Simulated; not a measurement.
# Ta₂O₅: computed properties

Computed with an electronic-structure code, DFT PBE, scalar-relativistic, plane waves, PAW.

Settings: cutoff 420 eV, Γ-centred mesh 6×6×8 on the computed 7-atom cell, Gaussian smearing of 0.02 eV; no spin polarisation.

The structure is relaxed at this level of theory with its symmetry kept, and needn't be the ground state of this composition.

Space group P6/mmm (No. 191), hexagonal, a = 6.619 Å, c = 3.901 Å. Ta is surrounded by 5 O at 1.91–1.95 Å; O on a site of symmetry -6m2 has 2 Ta at 1.95 Å; O on a site of symmetry mmm has 2 Ta at 1.91 Å.

| Quantity | Value |
| --- | --- |
| Volume per atom | 21.15 Å³ |
| Formation energy from the elements' standard states (uncorrected) | -2.770 eV/atom |
| Kohn–Sham band gap | 2.49 eV, indirect from A to Γ |
| Orbital (Löwdin) character of the top 1 eV of the valence band | O 2p 97 % |
| Orbital (Löwdin) character of the lowest 1 eV of the conduction band | Ta 5d 90 %, O 2p 9 % |
| Electron masses at the edge by direction of the standard setting (m_e; one valley, along these axes only; no spin-orbit coupling) | x: 8.2, 0.67; y: 8.4, 0.67; z: 0.26, 0.26 |
| Hole masses at the edge by direction of the standard setting (m_e; one valley, along these axes only; no spin-orbit coupling) | x: 25, 2.7; y: 28, 2.7; z: 1.7, 1.7 |
| Bader charge by site (e) | Ta (2 in the cell) 2.92, O (2 in the cell) -1.17, O (3 in the cell) -1.16 |

Spin-orbit coupling is left out, which matters for the bands of heavy elements.

The cell was found from a structure generator's guess, not taken from experiment. Kohn–Sham gaps at this level usually fall short of measured ones. Löwdin shares on free-atom orbitals overweight diffuse shells in the empty bands.

Wall time of the runs with 7 atoms in the input, where recorded: PBE cell relaxation, 6 s; PBE single point, 30 s. They ran on 4 threads of Arm Neoverse V1. Launch command: `dft run input.yaml --threads 4 --pin off --max-ram 8192MiB --backend cpu --events-out ev --progress --plain --runs-dir out`. The times give a sense of scale, and aren't a controlled comparison. The hosts were shared with other jobs. The program was a development build.
